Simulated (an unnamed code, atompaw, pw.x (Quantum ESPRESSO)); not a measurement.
## N (Z = 7): does the PAW (atompaw) potential hold in the solid?

- Element: nitrogen
- Generator: atompaw 4.2.0.5
- Type: PAW
- Functional: PBEsol
- Relativity: scalar-relativistic
- Frozen core: [He]
- Valence charge: 5
- Reference configuration: 2s2 2p3
- Partial waves: 2s (bound): rc 0.90 bohr; 2s channel at -0.9 Ry: rc 0.90 bohr; 2p (bound): rc 1.70 bohr; 2p channel at 1.8 Ry: rc 1.70 bohr; 3d channel at 0.2 Ry: rc 1.70 bohr; 3d channel at 2.4 Ry: rc 1.70 bohr
- Local potential: troulliermartins scheme with l = 3 at -0.5 Ry, radius 1.55 bohr
- Core correction: smooth core density matched at 1.55 bohr
- Augmentation charge: sinc compensation charge, radius 1.60 bohr; PAW radius 1.70 bohr; waves and projectors: custom rrkj gramschmidtortho

Atomic tests: cutoffs needed: 35 Ry and 50 Ry (the cutoffs (Ry, on a coarse ladder) from which the occupation-weighted sum of valence levels, in a spherical-Bessel basis at the reference potential, stays within 10 and 1 mRy of its value at 400 Ry); ghost test: no extra level below or beside the all-electron valence levels (s, p, d, f tested) (spherical-Bessel basis up to 400 Ry, 20 bohr box); lowest eigenvalue of the overlap operator: 0.49 (p channel).

Crystal test: fcc N in pw.x 7.5, no spin, 18³ k-points, Fermi–Dirac smearing 0.01 Ry, cutoffs 60/600 Ry. The lattice is a test structure that the element need not adopt, and mesh and smearing are coarse. Spin polarisation is left out.

pw.x input:

```
&control
  calculation='scf', prefix='x', pseudo_dir='./', outdir='./tmp', tstress=.true., disk_io='none'
/
&system
  ibrav=0, nat=1, ntyp=1, ecutwfc=60, ecutrho=600, nbnd=9,
  occupations='smearing', smearing='fd', degauss=0.01
/
&electrons
  conv_thr=1e-09, mixing_beta=0.4, electron_maxstep=70
/
ATOMIC_SPECIES
N 1.0 N.UPF
CELL_PARAMETERS angstrom
  0.00000000 1.53368245 1.53368245
  1.53368245 0.00000000 1.53368245
  1.53368245 1.53368245 0.00000000
ATOMIC_POSITIONS crystal
N 0.0000 0.0000 0.0000
K_POINTS automatic
18 18 18 0 0 0
```

```bash
pw.x < N.scf.in > N.scf.out
```

Q: How does the run end?

A: It converges; the pressure is 0.36 GPa against 0.53 GPa from all-electron LAPW.  The log shows:

```
Message from routine setup:
     using ibrav=0 with symmetry is DISCOURAGED, use correct ibrav instead
     lattice parameter (alat)  =       4.0987  a.u.
     unit-cell volume          =      48.6892 (a.u.)^3
     number of electrons       =         5.00
     number of Kohn-Sham states=            9
     kinetic-energy cutoff     =      60.0000  Ry
     charge density cutoff     =     600.0000  Ry
     scf convergence threshold =      1.0E-09
     Exchange-correlation= SLA PW PSX PSC
     number of k points=   195  Fermi-Dirac smearing, width (Ry)=  0.0100
     iteration #  1     ecut=    60.00 Ry     beta= 0.40
     total energy              =     -27.48778410 Ry
     estimated scf accuracy    <       0.00050727 Ry
     iteration #  2     ecut=    60.00 Ry     beta= 0.40
     total energy              =     -27.48770533 Ry
     estimated scf accuracy    <       0.00006645 Ry
     iteration #  3     ecut=    60.00 Ry     beta= 0.40
     total energy              =     -27.48772586 Ry
     estimated scf accuracy    <       0.00000905 Ry
     iteration #  4     ecut=    60.00 Ry     beta= 0.40
     total energy              =     -27.48772655 Ry
     estimated scf accuracy    <       0.00000002 Ry
     iteration #  5     ecut=    60.00 Ry     beta= 0.40
     the Fermi energy is     9.0842 ev
!    total energy              =     -27.48772658 Ry
     estimated scf accuracy    <          7.9E-10 Ry
     smearing contrib. (-TS)   =      -0.00295603 Ry
     The total energy is F=E-TS. E is the sum of the following terms:
     one-electron contribution =       3.55295168 Ry
     hartree contribution      =       1.56393843 Ry
     xc contribution           =      -4.61380227 Ry
     ewald contribution        =     -19.77433892 Ry
     one-center paw contrib.   =      -8.21351947 Ry
     convergence has been achieved in   5 iterations
          total   stress  (Ry/bohr**3)                   (kbar)     P=        3.65
     Message from routine punch:
     Nothing written, as per user request (disk_io='none')
```

Timing: one of the runs behind this, made with atompaw, took 1.1 s of wall time on one thread of Intel Xeon 6975P-C. The command was `atompaw < N.input > N.log`. The machine was shared with other jobs.
